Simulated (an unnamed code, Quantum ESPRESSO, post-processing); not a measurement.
# honeycomb AlN, layer by layer, part 5 of 7

Aim: screening, gap and ionisation potential of honeycomb AlN against the number of layers.

Quantum ESPRESSO 7.5; plane-wave DFT, PBE, PseudoDojo norm-conserving pseudopotentials; geometry by the unnamed code with PAW datasets.

So far. Step 7 (Band structure, 1 layer: no field): Along this path the valence top lies at K and the conduction bottom at Γ. Step 13 (Potential by pp.x, 2 layers): The slope in the vacuum is 0.100 eV/Å for an applied 0.10 V/Å, as it should be.

## 14. Band structure, 2 layers: no field

n2.f0.bands.in reads:

```
&control
  prefix = 'n2.f0.bands'
  outdir = './out'
  pseudo_dir = './pseudo'
  calculation = 'bands'
  tefield = .true.
  dipfield = .true.
/
&system
  ibrav = 0
  nat = 4
  ntyp = 2
  ecutwfc = 72
  ecutrho = 288
  occupations = 'smearing'
  smearing = 'fd'
  degauss = 0.004
  edir = 3
  emaxpos = 0.97
  eopreg = 0.04
  eamp = 0.0
  nbnd = 12
/
&electrons
  conv_thr = 1e-07
  mixing_beta = 0.4
  electron_maxstep = 120
  mixing_mode = 'local-TF'
/
ATOMIC_SPECIES
  N   14.0070  N.dojo-sr-pbe-0.4.1-standard.upf
  Al  26.9815  Al.dojo-sr-pbe-0.4.1-standard.upf
CELL_PARAMETERS angstrom
  3.19202273148911 0.00000000000000 0.00000000000000
  -1.59601136574455 2.76437277492696 0.00000000000000
  0.00000000000000 0.00000000000000 20.30000000000000
ATOMIC_POSITIONS crystal
  N   0.666666666667 0.333333333333 0.444650160394
  Al  0.333333333333 0.666666666667 0.450400038191
  N   0.333333333333 0.666666666667 0.555348877579
  Al  0.666666666667 0.333333333333 0.549600923836
K_POINTS crystal_b
4
  0.0000000000 0.0000000000 0.0000000000 12
  0.5000000000 0.0000000000 0.0000000000 12
  0.3333333333 0.3333333333 0.0000000000 12
  0.0000000000 0.0000000000 0.0000000000 1
```

On the command line:

```sh
cp -r out/n2.f0.save out/n2.f0.bands.save
cp out/n2.f0.xml out/n2.f0.bands.xml
OMP_NUM_THREADS=1 mpirun -n 4 pw.x -nk 4 -in n2.f0.bands.in > n2.f0.bands.out
```

The log of the run:

```text
[banner, memory and clock lines left out]
Program PWSCF v.7.5 starts

          URL

     Presently no symmetry can be used with electric field

     Atomic positions and unit cell read from directory:
     ./out/n2.f0.bands.save/

     G-vector sticks info

     bravais-lattice index     =            0
     lattice parameter (alat)  =       6.0320  a.u.
     unit-cell volume          =    1208.8021 (a.u.)^3
     number of atoms/cell      =            4
     number of atomic types    =            2
     number of electrons       =        16.00
     number of Kohn-Sham states=           12
     kinetic-energy cutoff     =      72.0000  Ry
     charge density cutoff     =     288.0000  Ry
     Exchange-correlation= PBE
                           (   1   4   3   4   0   0   0)

     celldm(1)=   6.032049  celldm(2)=   0.000000  celldm(3)=   0.000000
     celldm(4)=   0.000000  celldm(5)=   0.000000  celldm(6)=   0.000000

     crystal axes: (cart. coord. in units of alat)
               a(1) = (   1.000000   0.000000   0.000000 )
               a(2) = (  -0.500000   0.866025   0.000000 )
               a(3) = (   0.000000   0.000000   6.359604 )

     reciprocal axes: (cart. coord. in units 2 pi/alat)
               b(1) = (  1.000000  0.577350 -0.000000 )
               b(2) = (  0.000000  1.154701  0.000000 )
               b(3) = (  0.000000 -0.000000  0.157242 )

     PseudoPot. # 1 for N  read from file:
     ./pseudo/N.dojo-sr-pbe-0.4.1-standard.upf
     Pseudo is Norm-conserving + core correction, Zval =  5.0
     Generated using ONCVPSP code by D. R. Hamann
     Using radial grid of 1058 points,  4 beta functions with:
                l(1) =   0
                l(2) =   0
                l(3) =   1
                l(4) =   1

     PseudoPot. # 2 for Al read from file:
     ./pseudo/Al.dojo-sr-pbe-0.4.1-standard.upf
     Pseudo is Norm-conserving + core correction, Zval =  3.0
     Generated using ONCVPSP code by D. R. Hamann
     Using radial grid of 1876 points,  6 beta functions with:
                l(1) =   0
                l(2) =   0
                l(3) =   1
                l(4) =   1
                l(5) =   2
                l(6) =   2

     atomic species   valence    mass     pseudopotential
     N                 5.00    14.00700     N ( 1.00)
     Al                3.00    26.98150     Al( 1.00)

     No symmetry found

   Cartesian axes

     site n.     atom                  positions (alat units)
         1        N      tau(   1) = (   0.5000000   0.2886751   2.8277989  )
         2        Al     tau(   2) = (  -0.0000000   0.5773503   2.8643658  )
         3        N      tau(   3) = (  -0.0000000   0.5773503   3.5317989  )
         4        Al     tau(   4) = (   0.5000000   0.2886751   3.4952441  )

     number of k points=    37  Fermi-Dirac smearing, width (Ry)=  0.0040
                       cart. coord. in units 2pi/alat
        k(    1) = (   0.0000000   0.0000000   0.0000000), wk =   0.0540541
        k(    2) = (   0.0416667   0.0240563   0.0000000), wk =   0.0540541
        k(    3) = (   0.0833333   0.0481125   0.0000000), wk =   0.0540541
        k(    4) = (   0.1250000   0.0721688   0.0000000), wk =   0.0540541
        k(    5) = (   0.1666667   0.0962250   0.0000000), wk =   0.0540541
        k(    6) = (   0.2083333   0.1202813   0.0000000), wk =   0.0540541
        k(    7) = (   0.2500000   0.1443376   0.0000000), wk =   0.0540541
        k(    8) = (   0.2916667   0.1683938   0.0000000), wk =   0.0540541
        k(    9) = (   0.3333333   0.1924501   0.0000000), wk =   0.0540541
        k(   10) = (   0.3750000   0.2165064   0.0000000), wk =   0.0540541
        k(   11) = (   0.4166667   0.2405626   0.0000000), wk =   0.0540541
        k(   12) = (   0.4583333   0.2646189   0.0000000), wk =   0.0540541
        k(   13) = (   0.5000000   0.2886751   0.0000000), wk =   0.0540541
        k(   14) = (   0.4861111   0.3127314   0.0000000), wk =   0.0540541
        k(   15) = (   0.4722222   0.3367877   0.0000000), wk =   0.0540541
        k(   16) = (   0.4583333   0.3608439   0.0000000), wk =   0.0540541
        k(   17) = (   0.4444444   0.3849002   0.0000000), wk =   0.0540541
        k(   18) = (   0.4305556   0.4089564   0.0000000), wk =   0.0540541
        k(   19) = (   0.4166667   0.4330127   0.0000000), wk =   0.0540541
        k(   20) = (   0.4027778   0.4570690   0.0000000), wk =   0.0540541
        k(   21) = (   0.3888889   0.4811252   0.0000000), wk =   0.0540541
        k(   22) = (   0.3750000   0.5051815   0.0000000), wk =   0.0540541
        k(   23) = (   0.3611111   0.5292377   0.0000000), wk =   0.0540541
        k(   24) = (   0.3472222   0.5532940   0.0000000), wk =   0.0540541
        k(   25) = (   0.3333333   0.5773503   0.0000000), wk =   0.0540541
        k(   26) = (   0.3055556   0.5292377   0.0000000), wk =   0.0540541
        k(   27) = (   0.2777778   0.4811252   0.0000000), wk =   0.0540541
        k(   28) = (   0.2500000   0.4330127   0.0000000), wk =   0.0540541
        k(   29) = (   0.2222222   0.3849002   0.0000000), wk =   0.0540541
        k(   30) = (   0.1944444   0.3367877   0.0000000), wk =   0.0540541
        k(   31) = (   0.1666667   0.2886751   0.0000000), wk =   0.0540541
        k(   32) = (   0.1388889   0.2405626   0.0000000), wk =   0.0540541
        k(   33) = (   0.1111111   0.1924501   0.0000000), wk =   0.0540541
        k(   34) = (   0.0833333   0.1443376   0.0000000), wk =   0.0540541
        k(   35) = (   0.0555556   0.0962250   0.0000000), wk =   0.0540541
        k(   36) = (   0.0277778   0.0481125   0.0000000), wk =   0.0540541
        k(   37) = (   0.0000000   0.0000000   0.0000000), wk =   0.0540541

     Dense  grid:    99747 G-vectors     FFT dimensions: (  36,  36, 216)

     The potential is recalculated from file :
     ./out/n2.f0.bands.save/charge-density

     Adding external electric field

     Computed dipole along edir(3) :
        Dipole                0.0000 Ry au,          0.0001 Debye
        Dipole field          0.0000 Ry au,

        Potential amp.       -0.0000 Ry
        Total length         36.8270 bohr

     Starting wfcs are   16 randomized atomic wfcs

     Band Structure Calculation
     Davidson diagonalization with overlap

     ethr =  6.25E-10,  avg # of iterations = 58.8

     End of band structure calculation

          k = 0.0000 0.0000 0.0000 ( 12505 PWs)   bands (ev):

   -17.5787 -15.6972  -6.5716  -4.0406  -4.0406  -3.5398  -3.3503  -3.3503
     0.9581   2.2790   2.9214   3.6961

          k = 0.0417 0.0241 0.0000 ( 12451 PWs)   bands (ev):

   -17.5582 -15.6846  -6.5529  -4.2338  -4.0654  -3.4552  -3.3943  -3.3534
     1.0354   2.2961   2.9615   3.7359

          k = 0.0833 0.0481 0.0000 ( 12440 PWs)   bands (ev):

   -17.4972 -15.6474  -6.4981  -4.6120  -4.1352  -3.7004  -3.3647  -3.1964
     1.2437   2.3456   3.0802   3.8300

          k = 0.1250 0.0722 0.0000 ( 12426 PWs)   bands (ev):

   -17.3970 -15.5882  -6.4127  -5.0614  -4.2389  -4.0543  -3.3876  -3.0167
     1.5347   2.4224   3.2722   3.9559

          k = 0.1667 0.0962 0.0000 ( 12434 PWs)   bands (ev):

   -17.2602 -15.5111  -6.3109  -5.5474  -4.4470  -4.3637  -3.4238  -2.8742
     1.8670   2.5178   3.5294   4.1027

          k = 0.2083 0.1203 0.0000 ( 12432 PWs)   bands (ev):

   -17.0903 -15.4222  -6.2508  -6.0173  -4.8132  -4.4979  -3.4716  -2.7717
     2.2122   2.6214   3.8349   4.1801

          k = 0.2500 0.1443 0.0000 ( 12462 PWs)   bands (ev):

   -16.8926 -15.3297  -6.5869  -6.1658  -5.0577  -4.6317  -3.5270  -2.7128
     2.5134   2.7500   3.9868   4.2853

          k = 0.2917 0.1684 0.0000 ( 12470 PWs)   bands (ev):

   -16.6741 -15.2436  -7.0438  -6.3271  -5.0843  -4.7569  -3.5850  -2.7024
     2.5917   3.0268   3.8841   4.6849

          k = 0.3333 0.1925 0.0000 ( 12490 PWs)   bands (ev):

   -16.4446 -15.1750  -7.4553  -6.5931  -4.9364  -4.8672  -3.6404  -2.7441
     2.4922   3.3626   3.8933   5.1398

          k = 0.3750 0.2165 0.0000 ( 12486 PWs)   bands (ev):

   -16.2176 -15.1340  -7.7959  -6.8680  -4.9577  -4.7112  -3.6886  -2.8362
     2.3226   3.6679   4.0392   5.4868

          k = 0.4167 0.2406 0.0000 ( 12490 PWs)   bands (ev):

   -16.0125 -15.1255  -8.0489  -7.0956  -5.0248  -4.4693  -3.7258  -2.9659
     2.1596   3.9102   4.2680   5.3876

          k = 0.4583 0.2646 0.0000 ( 12482 PWs)   bands (ev):

   -15.8591 -15.1410  -8.2040  -7.2444  -5.0660  -4.2658  -3.7492  -3.0973
     2.0479   4.0690   4.5238   5.1578

          k = 0.5000 0.2887 0.0000 ( 12474 PWs)   bands (ev):

   -15.7992 -15.1530  -8.2562  -7.2961  -5.0799  -4.1796  -3.7572  -3.1588
     2.0087   4.1243   4.6979   4.9918

          k = 0.4861 0.3127 0.0000 ( 12478 PWs)   bands (ev):

   -15.7948 -15.1526  -8.2483  -7.2903  -5.1159  -4.1828  -3.7746  -3.1499
     2.0383   4.1498   4.7106   5.0054

          k = 0.4722 0.3368 0.0000 ( 12472 PWs)   bands (ev):

   -15.7818 -15.1515  -8.2248  -7.2729  -5.2189  -4.1985  -3.8187  -3.1264
     2.1250   4.2203   4.7520   5.0454

          k = 0.4583 0.3608 0.0000 ( 12478 PWs)   bands (ev):

   -15.7602 -15.1501  -8.1859  -7.2446  -5.3760  -4.2463  -3.8644  -3.0960
     2.2623   4.3174   4.8332   5.1093

          k = 0.4444 0.3849 0.0000 ( 12490 PWs)   bands (ev):

   -15.7306 -15.1492  -8.1319  -7.2063  -5.5717  -4.3479  -3.8814  -3.0669
     2.4414   4.4149   4.9696   5.1917

          k = 0.4306 0.4090 0.0000 ( 12470 PWs)   bands (ev):

   -15.6935 -15.1496  -8.0633  -7.1593  -5.7911  -4.5000  -3.8634  -3.0453
     2.6520   4.4941   5.1666   5.2806

          k = 0.4167 0.4330 0.0000 ( 12500 PWs)   bands (ev):

   -15.6496 -15.1526  -7.9810  -7.1060  -6.0214  -4.6821  -3.8203  -3.0354
     2.8842   4.5528   5.3472   5.4112

          k = 0.4028 0.4571 0.0000 ( 12498 PWs)   bands (ev):

   -15.6000 -15.1595  -7.8862  -7.0496  -6.2511  -4.8753  -3.7602  -3.0398
     3.1297   4.5945   5.3233   5.6838

          k = 0.3889 0.4811 0.0000 ( 12476 PWs)   bands (ev):

   -15.5456 -15.1720  -7.7809  -6.9952  -6.4703  -5.0637  -3.6876  -3.0603
     3.3821   4.6202   5.1693   5.9150

          k = 0.3750 0.5052 0.0000 ( 12476 PWs)   bands (ev):

   -15.4878 -15.1916  -7.6688  -6.9496  -6.6686  -5.2323  -3.6052  -3.0982
     3.6368   4.6272   4.9588   5.9807

          k = 0.3611 0.5292 0.0000 ( 12478 PWs)   bands (ev):

   -15.4282 -15.2202  -7.5581  -6.9220  -6.8327  -5.3659  -3.5153  -3.1541
     3.8901   4.6112   4.7484   6.0491

          k = 0.3472 0.5533 0.0000 ( 12462 PWs)   bands (ev):

   -15.3683 -15.2592  -7.4686  -6.9389  -6.9209  -5.4508  -3.4196  -3.2283
     4.1336   4.5643   4.5676   6.0971

          k = 0.3333 0.5774 0.0000 ( 12462 PWs)   bands (ev):

   -15.3100 -15.3098  -7.4346  -6.9501  -6.9500  -5.4791  -3.3203  -3.3202
     4.2854   4.4926   4.4931   6.1143

          k = 0.3056 0.5292 0.0000 ( 12458 PWs)   bands (ev):

   -15.4498 -15.2055  -7.4890  -7.0707  -6.7261  -5.3824  -3.5526  -3.1185
     4.0861   4.2541   4.8944   6.0505

          k = 0.2778 0.4811 0.0000 ( 12462 PWs)   bands (ev):

   -15.6409 -15.1297  -7.4922  -7.1891  -6.3924  -5.1525  -3.8335  -2.9278
     3.9174   3.9374   5.1198   6.0298

          k = 0.2500 0.4330 0.0000 ( 12500 PWs)   bands (ev):

   -15.8757 -15.0943  -7.3743  -7.2275  -6.0429  -4.8610  -4.1335  -2.7676
     3.6080   3.8088   4.8595   6.3546

          k = 0.2222 0.3849 0.0000 ( 12468 PWs)   bands (ev):

   -16.1398 -15.1049  -7.1498  -7.1385  -5.7260  -4.5511  -4.4063  -2.6552
     3.3134   3.6976   4.4651   5.9197

          k = 0.1944 0.3368 0.0000 ( 12480 PWs)   bands (ev):

   -16.4160 -15.1583  -6.9478  -6.8118  -5.5131  -4.5690  -4.2513  -2.6022
     3.0730   3.4338   4.2617   5.2634

          k = 0.1667 0.2887 0.0000 ( 12474 PWs)   bands (ev):

   -16.6871 -15.2445  -6.6309  -6.4556  -5.4532  -4.5328  -3.9828  -2.6108
     2.8826   3.0076   4.2910   4.6921

          k = 0.1389 0.2406 0.0000 ( 12460 PWs)   bands (ev):

   -16.9385 -15.3489  -6.2296  -6.2200  -5.3412  -4.3675  -3.7603  -2.6749
     2.5483   2.7260   4.1347   4.4567

          k = 0.1111 0.1925 0.0000 ( 12446 PWs)   bands (ev):

   -17.1584 -15.4566  -6.2506  -5.7432  -4.9810  -4.1793  -3.5913  -2.7856
     2.1045   2.5883   3.7260   4.2819

          k = 0.0833 0.1443 0.0000 ( 12418 PWs)   bands (ev):

   -17.3378 -15.5542  -6.3655  -5.2339  -4.5385  -3.9876  -3.4755  -2.9372
     1.6913   2.4661   3.3859   4.0409

          k = 0.0556 0.0962 0.0000 ( 12415 PWs)   bands (ev):

   -17.4703 -15.6313  -6.4745  -4.7306  -4.2146  -3.7385  -3.4063  -3.1301
     1.3279   2.3669   3.1323   3.8668

          k = 0.0278 0.0481 0.0000 ( 12437 PWs)   bands (ev):

   -17.5514 -15.6804  -6.5467  -4.2837  -4.0763  -3.4665  -3.3981  -3.3362
     1.0602   2.3018   2.9749   3.7492

          k = 0.0000 0.0000 0.0000 ( 12505 PWs)   bands (ev):

   -17.5787 -15.6972  -6.5716  -4.0406  -4.0406  -3.5398  -3.3503  -3.3503
     0.9581   2.2790   2.9214   3.6961

     XML data file, pseudopotentials, collected wavefunctions

```

Numbers from this step:

| Item | Value |
| --- | --- |
| dipole along the normal | 2.08e-5 e·Å |
| valence top, on the run's zero | -2.602 eV |
| conduction bottom, on the run's zero | 0.9581 eV |
| gap by band count | 3.560 eV |

Band numbers count within the set of bands kept for display. Electronic bands along the path, in eV, zero at the highest filled level of the SCF mesh; v1 is the highest filled band, c1 the lowest empty one:

| point | v4 | v3 | v2 | v1 | c1 | c2 | c3 | c4 |
| --- | --- | --- | --- | --- | --- | --- | --- | --- |
| Γ | -1.43 | -0.93 | -0.74 | -0.74 | 3.57 | 4.89 | 5.53 | 6.31 |
| halfway | -2.45 | -2.02 | -0.92 | -0.10 | 5.12 | 5.36 | 6.60 | 6.90 |
| M | -2.47 | -1.57 | -1.15 | -0.55 | 4.62 | 6.74 | 7.31 | 7.60 |
| halfway | -3.41 | -2.07 | -1.21 | -0.42 | 5.49 | 7.16 | 7.96 | 8.02 |
| K | -4.34 | -2.87 | -0.71 | -0.71 | 6.90 | 7.10 | 7.10 | 8.73 |
| halfway | -2.84 | -1.92 | -1.37 | 0.00 | 5.49 | 5.62 | 6.90 | 7.30 |
| Γ | -1.43 | -0.93 | -0.74 | -0.74 | 3.57 | 4.89 | 5.53 | 6.31 |

The electronic bands as a text plot (rows in eV, shown from -5.6 to 6.3 only):

```
    6.1 |+   ++++     +++            ++       ++++++      ++    +
    5.6 |++++     ++++             ++             ++++++    +++++
    5.1 |++++++++++++++++       +++                   +++++++++++
    4.6 |      ++        +++++++                        ++
    4.1 |   +++                                           ++++
    3.6 |+++                                                  +++
    3.1 |
    2.6 |
    2.1 |
    1.6 |
    1.1 |
    0.6 |
    0.1 |        *******                      **********
   -0.4 |   *****       ***************** ****          ******
   -0.9 |*********************      ********          ***********
   -1.4 |******            *********        ****  ****  *********
   -1.9 |   *  *******  ***      ***            ********  ******
   -2.4 |    **  ***************    ***     ****        ****
   -2.9 |      **               **     *****    **********
   -3.4 |        ***              ***         **      ****
   -3.9 |******** ******             **   ****      **    *******
   -4.4 |           **  *****   ********************
   -4.9 |             **     ***      **********
   -5.4 |               **************
         Γ                   M           K                      Γ
```

Along this path the valence top lies between K and Γ and the conduction bottom at Γ.

## 15. Polarisability from the dipole between 0 and 0.1 V/A, 2 layers

Numbers from this step:

| Item | Value |
| --- | --- |
| polarisability a cell | 3.031 Å³ |
| sheet polarisability 4πα/A | 4.317 Å |

Table of change of the potential energy, second field less first by z:

z (Å), change of the potential energy, second field less first (eV) and a bar from the least value:
```
      0.0     -0.399 #######
      0.5     -0.748 
      1.0     -0.698 #
      1.5     -0.648 ##
      2.0     -0.598 ###
      2.5     -0.548 ####
      3.0     -0.498 #####
      3.5     -0.448 ######
      4.0     -0.398 #######
      4.5     -0.348 ########
      5.0     -0.298 #########
      5.5     -0.249 ##########
      6.0     -0.199 ###########
      6.5     -0.151 ############
      7.0     -0.105 #############
      7.5     -0.064 ##############
      8.0     -0.035 ###############
      8.5     -0.022 ###############
      9.0     -0.017 ###############
      9.5     -0.011 ###############
     10.0     -0.003 ###############
     10.5      0.007 ###############
     11.0      0.013 ################
     11.5      0.019 ################
     12.0      0.026 ################
     12.5      0.045 ################
     13.0      0.080 #################
     13.5      0.124 ##################
     14.0      0.171 ###################
     14.5      0.221 ####################
     15.0      0.270 #####################
     15.5      0.320 ######################
     16.0      0.370 #######################
     16.5      0.420 ########################
     17.0      0.470 #########################
     17.5      0.520 ##########################
     18.0      0.570 ###########################
     18.5      0.620 ############################
     19.0      0.670 #############################
     19.5      0.720 ##############################
     20.0      0.162 ###################
```

(Continued in part 6 of 7.)

[Logs are printed without paths, hosts, clocks, repeated set-up lines and the standing remarks that a program may print on its own settings, such as how far it seeks lower states.]

[Hosts, paths, dates, database ids (printed as entryN), source tags and the programs' standing remarks are cut or masked in the printed files.]

[Maps of the electrostatic potential energy from the unnamed code leave out the sawtooth potential of an applied field or a dipole correction, so their vacuum need not be flat; planar profiles and work functions include it.]
